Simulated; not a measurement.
## A series in volume per atom on Ni

All results are calculated. Periodic Kohn-Sham DFT of a crystal at fixed atoms; pressure and stress are positive in compression; the energy is the free energy less that of spherical unpolarised free atoms; site moments are those in the method's own spheres, positive along +z.

Cell of the first row (space group Im-3m, No. 229):
```
cell vectors (Å)
  -1.3820     1.3820     1.3820
   1.3820    -1.3820     1.3820
   1.3820     1.3820    -1.3820
atoms (fractions of the cell vectors)
Ni  0.00000  0.00000  0.00000
```

Settings of every row: method frozen-core PAW; functional PBE; relativity scalar; k mesh 18x18x18; filling fermi-dirac; smearing width 0.08 eV; wave cutoff 420 eV; paw set soft_2.

Atom:
```
element  start moment (bohr magneton)
     Ni                           1.5
```

Limits: the cell comes from a prototype or a list of computed structures and needn't be the stable phase; with one magnetic atom in the cell only parallel moments are possible.

```
row  volume per atom (Å³)  pressure (GPa)  cell moment (bohr magneton)
  1                10.558           8.606                        0.532
  2                10.778           4.074                        0.548
  3                10.998               ?                            ?
  4                11.218          -3.564                        0.571
  5                11.438           -6.77                        0.581
```

Question: what pressure should row 3 give?

Worked fit of pressure. Take u = (V_r/V)^(2/3) − 1 with V_r = 10.998 Å³ an atom, which is twice the finite (Eulerian) strain; such expansions in the strain, on which the Birch-Murnaghan equation of state is built, carry the rest volume and the bulk modulus. The shown rows have u = 0.02759, 0.01356, -0.01312, -0.02581. Least squares give pressure = 0.0352 + 286.277 × u + 880.3 × u² GPa; a straight line predicts inner rows, each left out in turn, worse (root mean square 0.36 against 0.013 GPa). The rows lie off it by 0.002, -0.005, 0.005, -0.003 (root mean square 0.004 GPa). The pressure vanishes at u = -0.0001, or V = 11 Å³ an atom, and there the bulk modulus at fixed shape and fractions is B = −V dP/dV = (2/3)(1 + u) dP/du = 191 GPa. The withheld row has u = 0, so the fit gives 0.0352 + 286.277 × (0) + 880.3 × (0)² = 0.035 GPa.

The calculation gave 0.034 GPa. The fit lies 0.001 GPa (2.9 % of the value, 0.0065 % of the column's range) above it, one unit of the last digit.

The other values of row 3: cell moment 0.561 bohr magneton.

Cost: 5 timed runs behind this took 7.2 to 18 s of wall time each (median 7.6 s), on one thread (processor not recorded). The program was a development build.
